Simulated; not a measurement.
# YN (CsCl type): a single-point run

Wanted: a converged single-point run for YN (CsCl type), and a check of what comes out. The structure is shown as the input types it.

Computed with an electronic-structure code (DFT r2SCAN, scalar-relativistic, plane waves, PAW, unless a step's input says otherwise).

## (1) The structure to begin with

Symmetry: Pm-3m, No. 221, cubic system. The conventional cell has a = 2.981 Å, b = 2.981 Å, c = 2.981 Å, α = 90.00°, β = 90.00°, γ = 90.00°. Around Y (site symmetry m-3m) lie 8 N at 2.58 Å. N (site symmetry m-3m) is surrounded by 8 Y at 2.58 Å.

Structure file:

```
CELL_PARAMETERS angstrom
2.98077 0.00000 0.00000
0.00000 2.98077 0.00000
0.00000 0.00000 2.98077
ATOMIC_POSITIONS crystal
Y 0.00000 0.00000 0.00000
N 0.50000 0.50000 0.50000
```

## (2) The run

File input.yaml:

```yaml
crystal:
  lattice:
    - [2.9807679996, 0.0, 0.0]
    - [0.0, 2.9807679996, 0.0]
    - [0.0, 0.0, 2.9807679996]
  atoms:
    - { symbol: "Y", position: [0.0, 0.0, 0.0] }
    - { symbol: "N", position: [0.5, 0.5, 0.5] }
basis:
  ecutwfc: 500
  ecutrho_ratio: 4
kpoints:
  mp_grid: { grid: [12, 12, 12] }
hamiltonian:
  xc: r2scan
scf:
  occupations: { method: gaussian, width: 0.05 }
  mixing: { algorithm: anderson, beta: 0.001, ndim: 1 }
  max_iter: 60
output:
  forces: true
  stress: true
```

Launch:

```bash
$ dft run input.yaml --threads 2 --pin off --max-ram 2662MiB --backend cpu --events-out ev --progress --plain --runs-dir out
```

What happens when this is run?

The run converged and reported no error. That alone doesn't make the input a sound one.

The suspect setting: scf.mixing.algorithm is anderson; scf.mixing.beta is 0.001; scf.mixing.ndim is 1. What could go wrong: mixing too weak. The residual crept for many cycles and then fell at once, which so weak a step can't do by itself: the program changed its mixing. Several mixing settings were changed at once, so this run can't tell how much each is to blame.

Run again and compare: delete scf.mixing.algorithm, scf.mixing.beta and scf.mixing.ndim (the default then holds).

Time and hardware: of two timed runs behind this (inputs of 2 atoms), the shorter needed 4.4 s of wall time and the longer 11 s, on 2 threads of Arm Neoverse V1. For example: r2SCAN single point, 4.4 s. The hosts were shared, and the program was a development build.
